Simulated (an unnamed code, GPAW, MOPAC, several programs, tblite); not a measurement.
## Many methods on one cell: CaFI (Janus 2H monolayer)

CaFI as a Janus 2H monolayer, relaxed with r2SCAN in the unnamed code, was computed with several methods. In-plane lattice: a = 3.883 Å, b = 3.883 Å, γ = 120.0°; thickness between the outer nuclei 3.10 Å. Around Ca lie 3 F at 2.44 Å and 3 I at 3.10 Å; around F lie 3 Ca at 2.44 Å and 1 I at 3.10 Å; around I lie 3 Ca at 3.10 Å and 1 F at 3.10 Å. Computed, not measured; no magnetism was allowed, and whether the structure is a known phase isn't checked.

```xyz
3
Lattice="3.8833 0.0000 0.0000 -1.9416 3.3630 0.0000 0.0000 0.0000 30.5168" Properties=species:S:1:pos:R:3 pbc="T T F"
Ca    0.0000    2.2420    9.3876
F     1.9416    1.1210   10.3585
I     1.9416    1.1210    7.2538
```
Two periodic directions, a and b.

Gaps and times are for a single point on this cell. Times are rough, from shared hosts (Arm Neoverse V2), and each method has its own mesh and cell size. PM6 (MOPAC), PM7 (MOPAC), GFN1-xTB (tblite), GFN2-xTB (tblite) treat a cluster of cells at its zone centre, which samples few k points: where these miss a band edge, the gap comes out too large for that reason alone. Gaps from k meshes are read at a limited set of points (mesh, symmetry points, PBE's band edges), so each method's own least gap may be somewhat smaller. xTB and the PM methods were fitted mostly to molecules, and can miss a solid's gap by electronvolts. Minimal bases can be far off for gaps. GLLB-SC's gap includes the derivative discontinuity. d marks a direct gap, i an indirect one (no mark: not told apart).

```tsv
method	kind	gap (eV)	atoms computed	processor time
PM6 (MOPAC)	semi-empirical	5.36	27	-
PM7 (MOPAC)	semi-empirical	6.34	27	-
GFN1-xTB (tblite)	tight binding	2.06	27	-
GFN2-xTB (tblite)	tight binding	2.69	27	-
light PBE (260 eV and a coarse mesh)	light plane-wave	2.08 d	3	5 s
PBE/single zeta (GPAW)	small basis	2.41 d	3	-
PBE	semilocal	2.13 d	3	23 s
r2SCAN	semilocal	2.54 d	3	55 s
GLLB-SC (GPAW)	model potential	4.53	3	-
```

Against r2SCAN (2.54 eV) and with closed or daggered gaps left aside, the nearest gap at the points sampled is that of PBE/single zeta (GPAW) (-0.13 eV) and the farthest that of PM7 (MOPAC) (+3.80 eV). r2SCAN is only a yardstick of convenience: semilocal gaps usually lie below measured ones, which GLLB-SC and hybrids aim to mend.

Spin-orbit coupling is left out, which matters wherever the heavy atoms make up the band edges.
